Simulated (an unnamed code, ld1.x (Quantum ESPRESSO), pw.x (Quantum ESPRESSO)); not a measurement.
# Equation-of-state test of one TM potential (Re (Z = 75))

ld1.x (Quantum ESPRESSO) 7.5 input, shortened:

```
&input
   title='Re', zed=75., rel=1, dft='PBE', iswitch=3,
   config='[Xe] 4f14 5d5 6s1 6p1'
 /
 &inputp
   pseudotype=2, tm=.true., lloc=0,
   nlcc=.true., rcore=1.65
 /
3
6P  2  1   1.00   0.00  3.50  3.50  0.0
5D  3  2   5.00   0.00  1.80  1.80  0.0
6S  1  0   1.00   0.00  2.70  2.70  0.0
 &test
   configts(1)='5d5 6s1 6p1'
 /
```

Crystal test: bcc Re in pw.x 7.5, no spin, 15³ k-points, Fermi–Dirac smearing 0.01 Ry, cutoffs 50/200 Ry. The reference is all-electron LAPW (unnamed code) with the same functional, mesh and smearing; V0 and B0 come from Birch–Murnaghan fits to the pressures at five volumes. Errors are pseudo minus all-electron; Δ is the rms difference of the E(V) curves that follow from these fits, minima aligned, over ±6 % about the mean V0. Mesh and smearing are coarse, so the numbers serve the comparison and aren't converged zero-temperature values; the lattice is a test structure that the element need not adopt.

| V (Å³/atom) | P all-electron (GPa) | P pseudo (GPa) |
| --- | --- | --- |
| 14.327 | 21.30 | 36.41 |
| 14.704 | 10.39 | 24.06 |
| 15.081 | 0.89 | 13.27 |
| 15.458 | -7.39 | 3.86 |
| 15.835 | -14.60 | -4.36 |

All-electron: a0 = 3.115 Å (V0 = 15.12 Å³/atom), B0 = 350.4 GPa.

Pseudopotential: mean pressure error (GPa): +12.53; a0 (Å): 3.150; a0 error (%): +1.11; B0 error (%): -2.2; Δ (meV/atom): 38.8. The largest radius (3.50 bohr) exceeds half the bond length (2.55 bohr), so the spheres overlap, which is one possible source of error among others. This is a poor potential for the solid.

Task: At the middle volume, how do free energy and pressure move when the wave cutoff is lowered (ecutrho kept at four times it)?

Result:

```
cutoff (Ry)  shift of F (meV/atom)  shift of P (GPa)
         22                +2162.6            -91.26
         30                 +162.8            -12.43
         40                   +2.2             -0.18
```

The run at the middle volume (120 k-points, 8 iterations) took about 10 s on one core of a shared host (Intel(R) Xeon(R) 6975P-C, 192 threads, 378 GiB, load 140).
